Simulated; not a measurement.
Method: DFT PBE, scalar-relativistic, plane waves, PAW. Settings: cutoff 420 eV, Γ-centred meshes spaced at most about 0.3 Å⁻¹, and about 0.25 Å⁻¹ or finer for metals (2π included), Gaussian smearing. No spin polarisation in the final relaxations.

These are static total energies at zero pressure. All come from trial cells, and lower structures may exist.

Question: Order these relaxed structures of CrSi6Mo2 by energy, lowest first, with the energy over the lowest of them.
A.

```cif
data_structure
_symmetry_space_group_name_H-M 'C222'
_symmetry_Int_Tables_number 21
_cell_length_a 4.5384
_cell_length_b 7.9321
_cell_length_c 6.5241
_cell_angle_alpha 90.000
_cell_angle_beta 90.000
_cell_angle_gamma 90.000
_cell_volume 234.86
loop_
_atom_site_label
_atom_site_type_symbol
_atom_site_symmetry_multiplicity
_atom_site_Wyckoff_symbol
_atom_site_fract_x
_atom_site_fract_y
_atom_site_fract_z
_atom_site_occupancy
Cr1 Cr 2 c 0.50000 0.00000 0.50000 1
Si1 Si 8 l 0.25022 0.08083 0.17226 1
Si2 Si 4 h 0.00000 0.16218 0.50000 1
Mo1 Mo 4 k 0.25000 0.25000 0.83171 1
```

B.

```cif
data_structure
_symmetry_space_group_name_H-M 'Immm'
_symmetry_Int_Tables_number 71
_cell_length_a 3.1810
_cell_length_b 7.7661
_cell_length_c 9.5218
_cell_angle_alpha 90.000
_cell_angle_beta 90.000
_cell_angle_gamma 90.000
_cell_volume 235.22
loop_
_atom_site_label
_atom_site_type_symbol
_atom_site_symmetry_multiplicity
_atom_site_Wyckoff_symbol
_atom_site_fract_x
_atom_site_fract_y
_atom_site_fract_z
_atom_site_occupancy
Cr1 Cr 2 c 0.50000 0.50000 0.00000 1
Si1 Si 8 l 0.00000 0.33812 0.83788 1
Si2 Si 4 h 0.50000 0.83057 0.00000 1
Mo1 Mo 4 i 0.50000 0.50000 0.33341 1
```

Answer: B (0 meV/atom), A (23 meV/atom). Forms: B Immm; A C222. Counting Si atoms around Cr and Mo (those within 1.25 times the shortest such distance or 1.15 times the sum of covalent radii, 1.27 where that leaves under three): B has Cr 10, Mo 10; A has Cr 10, Mo 10. B and A both hold Si–Si nets.

Trial moments died out on the coarse mesh in Immm and C222; another magnetic start might hold. Some types were kept out of the candidates beforehand, so the set may lack a known form.

Wall time of the runs with 9 atoms in the input, where recorded: PBE single point (2 runs), 32 to 43 s each; PBE cell relaxation (2 runs), 66 s to 3.1 min each. They ran on 4 threads of Arm Neoverse N1 or Intel Xeon Platinum 8259CL (Skylake/Cascade Lake). Launch command: `dft run input.yaml --threads 4 --pin off --max-ram 8192MiB --backend cpu --events-out ev --progress --plain --runs-dir out`. Each time covers all that its run computed. The hosts were shared with other jobs. The program was a development build.
